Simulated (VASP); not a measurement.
# SrO: optical spectrum of independent particles, by functional

SrO, Fm-3m (no. 225), 2 atoms in the cell.

| Functional | ε at zero frequency, electronic | Refractive index at 633 nm | Refractive index at 1064 nm | Direct gap on the mesh (eV) |
|---|---|---|---|---|
| PBE | 3.92 | 2.04 | 2.00 | 3.35 |
| HSE06 | 3.23 | 1.82 | 1.81 | 4.86 |
| DDH | 2.79 | 1.68 | 1.67 | 6.45 |
| PBE0 | 3.00 | 1.75 | 1.74 | 5.58 |

Limits: The 8×8×8 mesh is coarse for a spectrum: peaks stand apart that a denser mesh merges; the pull between electron and hole is left out; row 1: the onset follows the functional's gap, which semilocal functionals usually make too small.

## Input of the first row

INCAR:
```
ALGO = Normal
CSHIFT = 0.1
EDIFF = 1E-7
ENCUT = 460
GGA = PE
ISMEAR = 0
KPAR = 4
LASPH = T
LCHARG = F
LOPTICS = T
LWAVE = T
NBANDS = 24
NEDOS = 2000
PREC = Accurate
SIGMA = 0.02
```

KPOINTS:
```
k-points
0
Gamma
  8 8 8
```

POSCAR:
```
SrO
1.0
    0.0000000000      2.5663000000      2.5663000000
    2.5663000000      0.0000000000      2.5663000000
    2.5663000000      2.5663000000      0.0000000000
Sr O
1 1
Direct
    0.5000000000      0.5000000000      0.5000000000
    0.0000000000      0.0000000000      0.0000000000
```

Commands:
```
cat potpaw_PBE.64/Sr_sv/POTCAR potpaw_PBE.64/O/POTCAR > POTCAR
mpirun -np 4 vasp_std > vasp.out
```

VASP 6.6.1 took 5.6 s on 4 cores (Intel Xeon 6975P-C (Granite Rapids)), a shared host.
